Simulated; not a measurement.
# GdTiGe, relaxation

Input:

```yaml
crystal:
  lattice:
    - [0.025324, 4.074203, -0.033608]
    - [4.190486, 0.025324, 0.04298]
    - [2.026328, 2.113553, -7.508589]
  atoms:
    - { symbol: Gd, position: [0.324377, 0.343344, 0.310429] }
    - { symbol: Gd, position: [0.67902, 0.701066, 0.649704] }
    - { symbol: Ge, position: [0.068858, 0.128891, 0.718742] }
    - { symbol: Ge, position: [0.824284, 0.832753, 0.30004] }
    - { symbol: Ti, position: [0.452802, 0.998119, 0.02287] }
    - { symbol: Ti, position: [0.975193, 0.505705, 0.043193] }
kpoints:
  mp_grid: { grid: [5, 5, 3], shift: [0.0, 0.5, 0.5] }
magnetization:
  spin_polarized: true
scf:
  occupations: { method: gaussian, width: 0.01 }
  lower_state_search: "off"
hamiltonian:
  pseudopotentials: { kind: paw }
  xc: pbe
basis:
  ecutwfc: 420
  fft_grid_basis: typed
relax:
  max_steps: 60
  f_tol: 0.03
output:
  forces: true
  stress: true
  eigenvalues: true
  populations: true
  elf: true
  write_potential: true
  volumetric_format: npy
  dos:
    e_range: [-12, 8]
    de: 0.05
    projected: { site_lists: { Gd: [Gd], Ge: [Ge], Ti: [Ti] } }
  bader: false
checkpoint:
  read: saved_state
```

Launch command:

```bash
dft run input.yaml --threads 2 --pin off --max-ram 4096MiB --backend cpu --events-out ev --progress --plain --runs-dir out
```

Origin of the cell: a strained cell with displaced atoms, so it need not be a known compound.

The saved state is a converged single point of the same cell, with its larger moments on Gd1 up, Gd2 up, Ti5 up, Ti6 up.

Steps:

```
step  ΔF (meV/atom)  max force component (eV/Å)  SCF iterations  step was
   1            0.0                       2.886               8  accepted
   2         -279.2                       1.171              10  accepted
   3         -348.7                       0.227              10  accepted
   4         -349.8                       0.025               8  accepted
   5         -349.8                       0.027               7  accepted
```

Step 1, with forces in eV/Å:

```xyz
6
Lattice="0.025 4.074 -0.034 4.190 0.025 0.043 2.026 2.114 -7.509" Properties=species:S:1:pos:R:3:forces:R:3 pbc="T T T" step=1
Gd    2.076    1.986   -2.327   -0.165    0.091   -2.420
Gd    4.272    4.157   -4.871   -0.955   -1.496   -2.028
Ge    1.998    1.803   -5.394    1.008    1.670   -1.734
Ge    4.118    4.014   -2.245    0.604   -0.010    2.886
Ti    4.240    1.918   -0.144   -0.023    0.386    1.155
Ti    2.231    4.077   -0.335   -0.469   -0.642    2.141
```

Step 2, with forces in eV/Å:

```xyz
6
Lattice="0.025 4.074 -0.034 4.190 0.025 0.043 2.026 2.114 -7.509" Properties=species:S:1:pos:R:3:forces:R:3 pbc="T T T" step=2
Gd    2.068    1.986   -2.505    0.073   -0.101   -1.116
Gd    4.218    4.060   -4.998   -0.271   -0.360    0.024
Ge    2.055    1.916   -5.541    0.243    0.551   -1.171
Ge    4.162    4.014   -2.057    0.288    0.056    1.028
Ti    4.238    1.944   -0.046   -0.004    0.119    0.314
Ti    2.196    4.035   -0.168   -0.329   -0.265    0.922
```

Step 3, with forces in eV/Å:

```xyz
6
Lattice="0.025 4.074 -0.034 4.190 0.025 0.043 2.026 2.114 -7.509" Properties=species:S:1:pos:R:3:forces:R:3 pbc="T T T" step=3
Gd    2.110    1.958   -2.661    0.036   -0.029    0.002
Gd    4.175    4.050   -4.947   -0.041    0.019   -0.011
Ge    2.056    2.006   -5.701    0.015    0.006   -0.227
Ge    4.228    3.999   -1.908   -0.004    0.006    0.224
Ti    4.225    1.959   -0.029   -0.001    0.001    0.002
Ti    2.143    3.984   -0.069   -0.005   -0.004    0.011
```

Step 4, with forces in eV/Å:

```xyz
6
Lattice="0.025 4.074 -0.034 4.190 0.025 0.043 2.026 2.114 -7.509" Properties=species:S:1:pos:R:3:forces:R:3 pbc="T T T" step=4
Gd    2.120    1.951   -2.662   -0.003    0.004   -0.016
Gd    4.165    4.055   -4.948    0.003   -0.002    0.017
Ge    2.051    2.011   -5.725    0.006   -0.002   -0.025
Ge    4.234    3.996   -1.885   -0.006    0.001    0.025
Ti    4.225    1.959   -0.029    0.000    0.000    0.000
Ti    2.142    3.984   -0.067   -0.001    0.000   -0.001
```

Step 5, with forces in eV/Å:

```xyz
6
Lattice="0.025 4.074 -0.034 4.190 0.025 0.043 2.026 2.114 -7.509" Properties=species:S:1:pos:R:3:forces:R:3 pbc="T T T" step=5
Gd    2.120    1.951   -2.662   -0.001    0.005   -0.017
Gd    4.165    4.055   -4.948    0.002   -0.004    0.017
Ge    2.051    2.011   -5.725    0.006   -0.002   -0.026
Ge    4.234    3.996   -1.885   -0.006    0.001    0.027
Ti    4.225    1.959   -0.029    0.000    0.000    0.000
Ti    2.142    3.984   -0.067    0.000    0.000   -0.001
```

* Free energy lowered by: 349.8 meV/atom
* Final pressure: 1.28 GPa
* Relaxation steps listed: 5
* Gap on the mesh: none (metal)
* Site moments at the end (small spheres, which read low): Gd1 +7.2, Gd2 +7.2, Ti5 +0.9, Ti6 +0.9 μB
* Total moment: 17.87 μB

Caveats: f shells without a U or exact exchange are poorly placed; no spin-orbit coupling, though heavy elements are present; the SCF threshold is looser than advised for a stress; the k mesh is coarse if the cell is a metal; the magnetic state was chosen at the start cell and may not be the lowest after relaxing.

The run took 4 min on 2 threads of Arm Neoverse V2 (shared host), peak memory 0.71 GiB, from a saved density.
